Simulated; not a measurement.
# What a trial cell of AlC3 relaxes into

Theory: DFT PBE, scalar-relativistic, plane waves, PAW. Cutoff 420 eV, Γ-centred k mesh, Gaussian smearing, no spin polarisation in the final step.

AlC3 was placed on the Na3As structure type (P6_3/mmc, No. 194), with Al in place of As, C in place of Na, at a guessed volume.

```
Al C
1.0
     3.86496    0.00000    0.00000
    -1.93248    3.34716    0.00000
     0.00000    0.00000    6.75218
Al C
2 6
Direct
  0.33333 0.66667 0.25000
  0.66667 0.33333 0.75000
  0.00000 0.00000 0.25000
  0.00000 0.00000 0.75000
  0.33333 0.66667 0.58330
  0.66667 0.33333 0.08330
  0.33333 0.66667 0.91670
  0.66667 0.33333 0.41670
```

Cell and atoms relax at zero pressure; the relaxation can't lower the symmetry of the start. After a coarse first stage the cell is made exact in the group found at 0.06 Å.

Energies over the elements count from the elements' standard structures at the same level, with no empirical corrections.

Problem. What does it relax into?

Solution. It keeps P6_3/mmc (No. 194), but not the shape of the type it started on. Conventional cell: a = 4.294 Å, c = 5.188 Å. Al has 2 C at 1.96 Å; C on Wyckoff site b (2 atoms of the primitive cell) has 3 Al at 2.48 Å and 8 C at 2.56–2.59 Å; C on Wyckoff site f (4 atoms of the primitive cell) is coordinated by 1 C at 1.27 Å.

```cif
data_structure
_symmetry_space_group_name_H-M 'P6_3/mmc'
_symmetry_Int_Tables_number 194
_cell_length_a 4.2936
_cell_length_b 4.2936
_cell_length_c 5.1883
_cell_angle_alpha 90.000
_cell_angle_beta 90.000
_cell_angle_gamma 120.000
_cell_volume 82.83
loop_
_atom_site_label
_atom_site_type_symbol
_atom_site_symmetry_multiplicity
_atom_site_Wyckoff_symbol
_atom_site_fract_x
_atom_site_fract_y
_atom_site_fract_z
_atom_site_occupancy
Al1 Al 2 c 0.33333 0.66667 0.25000 1
C1 C 2 b 0.00000 0.00000 0.25000 1
C2 C 4 f 0.33333 0.66667 0.62762 1
```

Problem. What are its volume, energy, density and gap?

Solution. The volume per atom is 10.35 Å³. The density is 2.53 g/cm³. The energy over the elements is 2.03 eV/atom. The gap on the 12×12×8 mesh is 0 eV (a metal).

The final run used a 12×12×8 mesh on its 8-atom cell and 0.10 eV smearing. For metals, differences of a few meV/atom aren't resolved. Symmetry constrained the relaxation, so the result can be a saddle point. The steps took about 100 core-seconds in all.

Cost: 3 runs of about 1.6 core-minutes in all, on Arm Neoverse V2 (shared hosts).